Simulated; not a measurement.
Theory: DFT PBE, scalar-relativistic, plane waves, PAW. All cells share a 420 eV cutoff and Γ-centred k meshes spaced at most about 0.3 Å⁻¹ (2π included). No spin polarisation.

These are static total energies at zero pressure.

Two forms of AlIn3N4 were relaxed alike.

A. Space group P-43m (No. 215), cubic, a = 4.878 Å. Around Al lie 4 N at 1.93 Å; In is surrounded by 4 N at 2.18 Å; N has 1 Al at 1.93 Å and 3 In at 2.18 Å.

B. Space group Cmmm (No. 65), orthorhombic, a = 6.464 Å, b = 9.150 Å, c = 3.234 Å. Al has 6 N at 2.10–2.22 Å; In on a site of symmetry mmm has 6 N at 2.36–2.47 Å; In on a site of symmetry 2/m is surrounded by 6 N at 2.29 Å; N on a site of symmetry m2m is surrounded by 1 Al at 2.10 Å, 4 In at 2.29 Å and 1 In at 2.47 Å; N on a site of symmetry 2mm is surrounded by 2 Al at 2.22 Å and 4 In at 2.29–2.36 Å.

Question: Which form is favoured at zero pressure, and by what margin per atom?

Answer: A is lower, by 287 meV/atom. A has Al and In ordered on zinc blende sites, space group P-43m (No. 215), 14.5 Å³/atom and a gap of 0.42 eV on its mesh; B has Al and In ordered on rock salt sites, space group Cmmm (No. 65), 12.0 Å³/atom and a gap of 0.29 eV. Counting N atoms around Al and In (those within 1.25 times the shortest such distance or 1.15 times the sum of covalent radii), A has Al 4, In 4 and B has Al 6, In 6. The lower one is the more open, so pressure narrows the difference. Both come from invented guesses.

Kohn–Sham gaps at this level usually fall short of measured ones. Cells relaxed within their symmetry can be saddle points.
